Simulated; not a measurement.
All numbers below come from DFT PBE, scalar-relativistic, plane waves, PAW. All cells share a 420 eV cutoff and Γ-centred k meshes spaced at most about 0.3 Å⁻¹ (about 0.25 or finer for metals, 2π included). No spin polarisation.

Temperature and zero-point effects are left out.

Question: Which of these relaxed structures of Zr3TiB4 is the lowest in energy?
1.

```
Zr Ti B
1.0
     3.12442    0.00000    0.00000
    -1.56221    2.70583    0.00000
     0.00000    0.00000   12.25597
Zr Ti B
3 1 4
Direct
  0.00000 0.00000 0.72739
  0.00000 0.00000 0.27261
  0.33333 0.66667 0.50000
  0.00000 0.00000 0.00000
  0.33333 0.66667 0.87027
  0.66667 0.33333 0.86999
  0.33333 0.66667 0.12973
  0.66667 0.33333 0.13001
```

2.

```
Zr Ti B
1.0
     3.19114    0.00000    0.00000
     0.00000    3.47510    0.00000
     0.00000    0.00000    9.26548
Zr Ti B
3 1 4
Direct
  0.50000 0.00000 0.13491
  0.00000 0.50000 0.36122
  0.50000 0.50000 0.65322
  0.00000 0.00000 0.86095
  0.00000 0.50000 0.03852
  0.50000 0.50000 0.93624
  0.00000 0.00000 0.55812
  0.50000 0.00000 0.45682
```

Answer: 1. The other, cell 2, lies 43 meV/atom higher. Forms: cell 1 P-6m2; cell 2 Pmm2. Counting B atoms around Ti and Zr (those within 1.25 times the shortest such distance or 1.15 times the sum of covalent radii, 1.27 where that leaves under three; a plus sign parts nearer from farther groups; the shortest distance is added where it exceeds 1.18 times the sum of covalent radii; a slash parts the counts of unlike sites): cell 1 has Zr 6/8+12 from 4.5 Å, Ti 12; cell 2 has Zr 6+1/7, Ti 6+1. Cell 1 holds B–B nets (shortest 1.80 Å); cell 2 holds B–B chains (shortest 1.85 Å). Both come from invented guesses.

Cells relaxed within their symmetry can be saddle points. Some types were kept out of the candidates beforehand, so the set may lack a known form.
